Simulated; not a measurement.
An added O started as a split pair with a N atom in β-Si3N4, 43 atoms, charge 0 (first site at 0.700, 0.670, 0.417 in fractions of the cell)

All numbers come from an electronic-structure code (PAW, plane waves, no spin–orbit coupling) at the single k point (¼, ¼, ¼) without its symmetry partners. The atoms were relaxed with PBEsol in a fixed cell; other functionals are single points on those atoms unless said otherwise. The valence top and gap of the host come from its small cell on a dense mesh, with the band extrema sought between the mesh points, lined up by the mean potential, PBEsol gap 4.19 eV, HSE06 gap 5.76 eV, r²SCAN gap 4.98 eV.

Cell: a = 7.625 Å, b = 7.625 Å, c = 8.731 Å, α = 90.00°, β = 90.00°, γ = 120.00°.

Nearest atoms after relaxation, from the placed atom (for vacancies from the middle of the vacant sites): N at 1.50 Å, Si at 1.82 Å, N at 2.53 Å, N at 2.54 Å, Si at 2.54 Å, Si at 2.55 Å, N at 2.80 Å, N at 2.81 Å.

Chemical potentials μ are those of reference phases of the elements at zero temperature by the same functional (the usual solids, diamond for C, grey Sn, and the molecules H2, N2, O2, F2, Cl2, Br2 and S8).

| functional | E(defect) − E(host) − Σ nμ + q·E_VBM (eV) | monopole (eV) | alignment (eV) | formation energy at E_F = VBM (eV) | moment (μB) | wall time, shared host |
| --- | --- | --- | --- | --- | --- | --- |
| PBEsol | 1.46 | 0.00 | 0.00 | 1.46 | 0 (no spin) | 16 s on NVIDIA H100 (relaxation) |
| HSE06 | 1.84 | 0.00 | 0.00 | 1.84 | 0 (no spin) | 9.1 s on NVIDIA H100 |
| r²SCAN | 1.72 | 0.00 | 0.00 | 1.72 | 0 (no spin) | 5.2 s on NVIDIA H100 |

HSE06 one-electron levels near the gap (the ten most localised at most), from the host's valence top:

| level (eV) | spin | filling | atoms sharing it | element of the atom with most weight |
| --- | --- | --- | --- | --- |
| 5.88 | both | 0.00 | 9.1 | O |

r²SCAN one-electron levels near the gap (the ten most localised at most), from the host's valence top:

| level (eV) | spin | filling | atoms sharing it | element of the atom with most weight |
| --- | --- | --- | --- | --- |
| -0.25 | both | 2.00 | 11.7 | O |
| 4.76 | both | 0.00 | 5.3 | O |

All elements are taken at their own reference at once; growth conditions shift these energies, within the limits that competing phases set.

One k point and a cell of this size can leave errors of several tenths of an eV in such numbers.
